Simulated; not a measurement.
YN in the rocksalt structure, relaxed with r2SCAN in a PAW code. Space group Fm-3m (No. 225), cubic; a = 4.896 Å in the conventional setting, 14.67 Å³ an atom. Y is surrounded by 6 N at 2.45 Å; N is surrounded by 6 Y at 2.45 Å.

The axes x, y and z are those of this cell:
```yaml
crystal:
  lattice:
    - [0.00000, 2.44805, 2.44805]
    - [2.44805, 0.00000, 2.44805]
    - [2.44805, 2.44805, 0.00000]
  atoms:
    - { symbol: Y, position: [0.00000, 0.00000, 0.00000] }
    - { symbol: N, position: [0.50000, 0.50000, 0.50000] }
```

Unstrained: r2SCAN gives an indirect gap of 0.582 eV, from Γ to X; the least direct gap is 0.983 eV at X. The HSE06 gap is indirect, 1.094 eV (Γ to X), below the direct gap of 1.561 eV at X. Meshes: r2SCAN 10×10×10, HSE06 6×6×6. Strains are changes of length per length, and xy shears are angles. After each strain the atoms were relaxed again with r2SCAN within the symmetry that the strain leaves, so tilts or polar shifts that break it weren't tested; points keep the names that they have in the unstrained zone. Calculated for a static, non-magnetic cell.

(1) Apply biaxial +5.44 % in x and y, z held. How far does the gap move, against the unstrained cell?

(2) Apply xy shear, engineering strain (angle) -4.32 %. How far does the gap move, against the unstrained cell?

(3) Estimate what isotropic -1.71 % on every length does to the gap.

(4) Order the strained cells by their HSE06 gap, smallest first.
A. xy shear, engineering strain (angle) -4.32 %
B. biaxial +5.44 % in x and y, z held
C. isotropic -1.71 % on every length

## Answers

(1) r2SCAN: the gap goes from 0.582 to 0.520 eV (-0.062 eV); with r2SCAN the top three valence levels at Γ, degenerate before, become 1+2 from the top over 168 meV. HSE06: the gap goes from 1.094 to 1.080 eV (-0.014 eV). The r2SCAN energy rises by 94.2 meV an atom.

(2) r2SCAN: the gap goes from 0.582 to 0.463 eV (-0.119 eV); with r2SCAN the top three valence levels at Γ, degenerate before, become 1+1+1 from the top over 196 meV. HSE06: the gap goes from 1.094 to 0.975 eV (-0.119 eV). The r2SCAN energy rises by 11.2 meV an atom.

(3) r2SCAN: the gap goes from 0.582 to 0.489 eV (-0.093 eV). HSE06: the gap goes from 1.094 to 1.000 eV (-0.094 eV). The r2SCAN energy rises by 21.4 meV an atom.

(4) A (0.98 eV), C (1.00 eV), B (1.08 eV).

The meshes of the hybrids are coarse, so their gaps aren't converged to the digits shown.

The splittings at Γ are without spin-orbit coupling, which regroups them where it is of like size or larger.

Wall-clock times with 2 atoms in the input: r2SCAN single point (4 runs), 0.78 to 2.4 s each; HSE06 single point (4 runs), 8.4 to 34 s each. They ran on 2 to 4 threads of Arm Neoverse V1 (where recorded). Launch command of the longest: `dft run input.yaml --threads 2 --pin off --max-ram 2211MiB --backend cpu --events-out ev --progress --plain --runs-dir out`. Each time covers all that its run computed. Some hosts were shared with other jobs. The program was a development build.
